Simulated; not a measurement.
Two states of FeSb

```xyz
4
Lattice="5.4950 2.7475 2.7475 2.7475 5.4950 2.7475 2.7475 2.7475 5.4950" Properties=species:S:1:pos:R:3 pbc="T T T"
Fe    0.0000    0.0000    0.0000
Fe    5.4950    5.4950    5.4950
Sb    2.7475    2.7475    2.7475
Sb    8.2425    8.2425    8.2425
```

Single point with PBE. Cutoff 420 eV, PAW datasets, 6×6×6 Γ-centred k mesh, gaussian filling (width 0.041 eV).

State A: Fe1 up, Fe2 down (collinear spin). State B: Fe1 up, Fe2 up (collinear spin).

Question: Compare the two self-consistent states.

Answer: State B is lower by 25.9 meV an atom at zero smearing.

```
state  free energy (meV/atom)  largest moment in a small sphere (μB)  net moment (μB/cell)  gap on mesh (eV)  pressure (GPa)  largest force (eV/Å)
    A                    26.2                                   2.70                  0.00             metal            -3.0                  0.00
    B                     0.0                                   2.72                  5.32             metal            -4.1                  0.03
```

Origin: a known structure type with other elements, at an estimated volume, so it need not be a known compound. Caveats: the k mesh is coarse if the cell is a metal.

Time and hardware: of two timed runs behind this (inputs of 4 atoms), the shorter took 67 s of wall time and the longer 7 min, on one thread (processor not recorded). The program was a development build.
